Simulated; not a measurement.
Cu Kα1 powder pattern (kinematic, no thermal factors).
2θ (°) (relative intensity): 22.78 (1), 24.18 (3), 28.00 (100), 32.43 (3), 32.45 (2), 33.46 (1), 33.47 (1), 36.39 (2), 40.87 (2), 46.53 (23), 46.54 (44), 47.31 (1), 55.18 (28), 55.20 (13), 57.87 (1), 67.91 (7), 67.95 (3), 74.99 (5), 75.01 (10), 86.34 (14), 86.36 (6)

The pattern is computed from a structure relaxed with the program, DFT PBE, scalar-relativistic, plane waves, PAW. No spin polarisation. Its elements are S, Se, Zn.

Task: Give the structure.

Result: Zn4SeS3.
Space group P-4m2 (No. 115). a = 3.901 Å, b = 3.901 Å, c = 11.028 Å, α = 90.00°, β = 90.00°, γ = 90.00°
| atom | site | symmetry | x | y | z |
| --- | --- | --- | --- | --- | --- |
| Zn | 2g | 2mm. | 0.5000 | 0.0000 | 0.6215 |
| Zn | 2g | 2mm. | 0.0000 | 0.5000 | 0.8649 |
| Se | 1b | -4m2 | 0.5000 | 0.5000 | 0.0000 |
| S | 2e | 2mm. | 0.0000 | 0.0000 | 0.7432 |
| S | 1c | -4m2 | 0.5000 | 0.5000 | 0.5000 |

A pattern alone doesn't exclude other cells with like lines; this is the one computed.

It was reached by relaxing an invented guess, and it needn't be the stable form of this composition.

Wall times with 8 atoms in the input, where recorded: PBE cell relaxation, 4.8 min; PBE single point, 8.9 min. They ran on one thread of Intel Xeon at 2.5 GHz (Skylake/Cascade Lake). Each time covers all that its run computed. The hosts were shared with other jobs. The program was a development build.
